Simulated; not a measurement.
An input:

```yaml
crystal:
  lattice:
    - [2.512249849, 0.0, 0.0]
    - [-1.2561249245, 2.1756721899, 0.0]
    - [0.0, 0.0, 4.0561539047]
  atoms:
    - { symbol: Co, position: [0.3333333333, 0.6666666667, 0.25], spin: 1.714 }
    - { symbol: Co, position: [0.6666666667, 0.3333333333, 0.75], spin: 1.714 }
hamiltonian:
  xc: revpbe
  pseudopotentials:
    kind: paw
    paw:
      Co: "pseudopotentials/Co.paw"
basis:
  ecutwfc: 420
  fft_grid_basis: typed
kpoints:
  mp_grid: { grid: [23, 23, 13], shift: [0, 0, 0] }
magnetization:
  spin_polarized: true
scf:
  occupations: { method: fermi_dirac, width: 0.05 }
output:
  stress: true
```

and its output:

```
Engine: dft, x86_64-unknown-linux-gnu
Pseudopotentials: kind: paw
Pseudopotential: Co, paw, valence charge 17, recommended cutoff 420 eV (normal) 
Functional definition: revPBE
  parameter kappa = 1.245
  parameter beta = 0.06672455060314922
  exchange = pbe_x(kappa = kappa, mu = beta*pi^2/3)
  correlation = pbe_c(beta = beta)
Crystal: 2 atoms, lattice volume = 22.170 Å³
Basis set: ecut = 420 eV, 415 PW (Γ)
Bands: 23, of which v1, the nominal top of the filled ones, is band 17 counted from 1 (16 counted from 0)
Symmetry: 24 space group operations
Space group: P63/mmc (ITA 194), of the structure as read, at distance tolerance 2.8e-5 Å
Magnetic group: BNS 194.263 (UNI 1493), of the structure as read, at distance tolerance 2.8e-5 Å
k-points: 392 of 6877
Non-local potential: Co, projectors of the file, l = 0: 3, l = 1: 2, l = 2: 3, l = 3: 1
PAW form: soft (Blöchl's): semilocal exchange-correlation on the pseudo side does not see the compensation charge
PAW frozen core: Co, regenerated for the run's functional, and the local potential with it (the file was generated under x = pbe(κ = 0.804, μ = 0.2195149727645171), c = pbe(β = 0.06672455060314922))
PAW one-centre angular grid: Co, 590 points (default); XC on 64 Gauss nodes
Initial density: superposition of atomic densities (chi_scale 0.1, normalization cell)
Starting moments: Σ|m| = 3.428 μB on 2 of 2 sites
Initial wavefunctions: pseudopotential atomic-orbital guess
Functional: x = revpbe(κ = 1.245, μ = 0.2195149727645171), c = pbe(β = 0.06672455060314922)
SCF iter   1: F=—  HF=-10258.620789 eV  |F-HF|=—  |Δ(HF+E_count)|=         —  Δρ=1.11e-1 (↑1.58e-2 ↓1.11e-1)  dr2=2.04e0  dr2_m=4.69e-1  M=3.469 μB ∫|m|=3.622 μB  β_m=0.30  ethr=3.10e-3  ⟨swp⟩=5.5  Hψ=68182  notcnv=0
Mixer restart at iter 1: flushing history
SCF iter   2: F=—  HF=-10258.023079 eV  |F-HF|=—  |Δ(HF+E_count)|=   5.98e-1  Δρ=5.30e-2 (↑2.99e-2 ↓5.30e-2)  dr2=1.37e-1  dr2_m=3.37e-1  M=3.484 μB ∫|m|=3.690 μB  β_m=0.41  ethr=3.10e-3  ⟨swp⟩=2.3  Hψ=31886  notcnv=0  defer=394
SCF iter   3: F=—  HF=-10258.715169 eV  |F-HF|=—  |Δ(HF+E_count)|=   6.92e-1  Δρ=1.98e-2 (↑1.98e-2 ↓1.78e-2)  dr2=3.54e-3  dr2_m=7.00e-2  M=3.415 μB ∫|m|=3.687 μB  β_m=0.54  ethr=4.02e-4  ⟨swp⟩=2.5  Hψ=28986  notcnv=0  defer=394
SCF iter   4: F=—  HF=-10259.195440 eV  |F-HF|=—  |Δ(HF+E_count)|=   4.80e-1  Δρ=1.11e-2 (↑1.11e-2 ↓9.13e-3)  dr2=5.33e-2  dr2_m=1.06e-3  M=3.326 μB ∫|m|=3.660 μB  β_m=0.77  ethr=1.04e-5  ⟨swp⟩=2.1  Hψ=36800  notcnv=0  defer=351
SCF iter   5: F=—  HF=-10259.272018 eV  |F-HF|=—  |Δ(HF+E_count)|=   7.66e-2  Δρ=2.26e-3 (↑2.26e-3 ↓8.03e-4)  dr2=5.67e-4  dr2_m=4.27e-4  M=3.271 μB ∫|m|=3.629 μB  β_m=0.88  ethr=1.04e-5  ⟨swp⟩=2.0  Hψ=36634  notcnv=0  defer=316
SCF iter   6: F=—  HF=-10259.275943 eV  |F-HF|=—  |Δ(HF+E_count)|=   3.92e-3  Δρ=1.23e-3 (↑1.23e-3 ↓5.31e-4)  dr2=3.32e-4  dr2_m=2.90e-5  M=3.257 μB ∫|m|=3.629 μB  β_m=0.81  ethr=1.67e-6  ⟨swp⟩=2.0  Hψ=37423  notcnv=0  defer=266
SCF iter   7: F=—  HF=-10259.275904 eV  |F-HF|=—  |Δ(HF+E_count)|=   3.88e-5  Δρ=3.18e-4 (↑1.55e-4 ↓3.18e-4)  dr2=8.50e-6  dr2_m=1.03e-5  M=3.258 μB ∫|m|=3.629 μB  β_m=0.90  ethr=9.77e-7  ⟨swp⟩=2.0  Hψ=24954  notcnv=0  defer=260
SCF iter   8: F=—  HF=-10259.275905 eV  |F-HF|=—  |Δ(HF+E_count)|=   1.13e-6  Δρ=8.10e-5 (↑2.91e-5 ↓8.10e-5)  dr2=1.36e-6  dr2_m=3.12e-7  M=3.257 μB ∫|m|=3.629 μB  β_m=0.88  ethr=2.50e-8  ⟨swp⟩=2.3  Hψ=26772  notcnv=0  defer=260
SCF iter   9: F=—  HF=-10259.275905 eV  |F-HF|=—  |Δ(HF+E_count)|=   2.40e-7  Δρ=9.02e-6 (↑9.02e-6 ↓6.97e-6)  dr2=1.17e-9  dr2_m=1.24e-8  M=3.257 μB ∫|m|=3.629 μB  β_m=0.94  ethr=4.00e-9  ⟨swp⟩=2.2  Hψ=22965  notcnv=0  defer=260
SCF iter  10: F=-10259.275905 eV  HF=-10259.275905 eV  |F-HF|=9.64e-9  |Δ(HF+E_count)|=   5.70e-9  Δρ=8.58e-6 (↑1.43e-6 ↓8.58e-6)  dr2=1.29e-8  dr2_m=2.99e-9  M=3.257 μB ∫|m|=3.629 μB  ethr=3.45e-12  ⟨swp⟩=1.0  Hψ=53004  notcnv=0
SCF 1 converged in 10 iterations: F = -10259.275905 eV  dr2 = 1.29e-8
SCF converged after 10 iterations
Magnetization: 3.2569 μB (18.6285 up, 15.3715 down)
Absolute magnetization: 3.6305 μB (∫|ρ↑−ρ↓|, with the PAW one-centre terms)
Spin contamination: 0.0652 ħ² per cell (⟨S²⟩ above its minimum at these occupations)
Per-site moments (μB) at R_I (Å): [(1.7135647990734455, 1.0285152851197716), (1.7135647990734455, 1.0285152851197716)]
Free energy (F): -10259.275905 eV
Harris-Foulkes:  -10259.275905 eV  (|F-HF|=9.64e-9)
Internal energy: -10259.260554 eV  (E = F + TS)
E sigma→0 (E₀):  -10259.268230 eV
Entropy (-TS):   -0.015350 eV (-7.675 meV/atom)
Fermi energy:    18.326357 eV
--- Per-component energies (eV) ---
  E_band       = -501.028628
  E_kinetic    = 905.753180
  E_local      = -5725.708347  (includes V_loc(G=0)·N_el)
  E_nonlocal   = 907.441371
  E_hartree    = 2398.710745
  E_xc         = -317.827251
  E_vxc        = -409.642224  (∫ρ·V_xc dr)
  E_paw        = -3037.237181  (= ΣΔE_a)
  E_vpaw       = -976.305549  (= ΣTr[D̂ρ^β])
  E_aug_tail   = 0.000181  (compensation charges beyond the density's cutoff)
  E_ewald      = -5390.327344
  E_core_change = -0.065908  (= ΣΔE_core)
  E_smearing   = -0.015350  (= −TS)
  E_closure    = 0.000000  (closes the sum)
  Σ components = -10259.275905   (vs F -10259.275905, Δ=0.00e0)
--- Stress (GPa, compression-positive) ---
       -0.333977       0.000000       0.000000
        0.000000      -0.333977       0.000000
        0.000000       0.000000       0.175843
  P = ⅓ Tr σ = -0.1640 GPa (-1.640 kbar)
```

Cost: the revPBE equation of state behind this (2 atoms in its input) took 49 s of wall time on one thread (processor not recorded). The program was a development build.
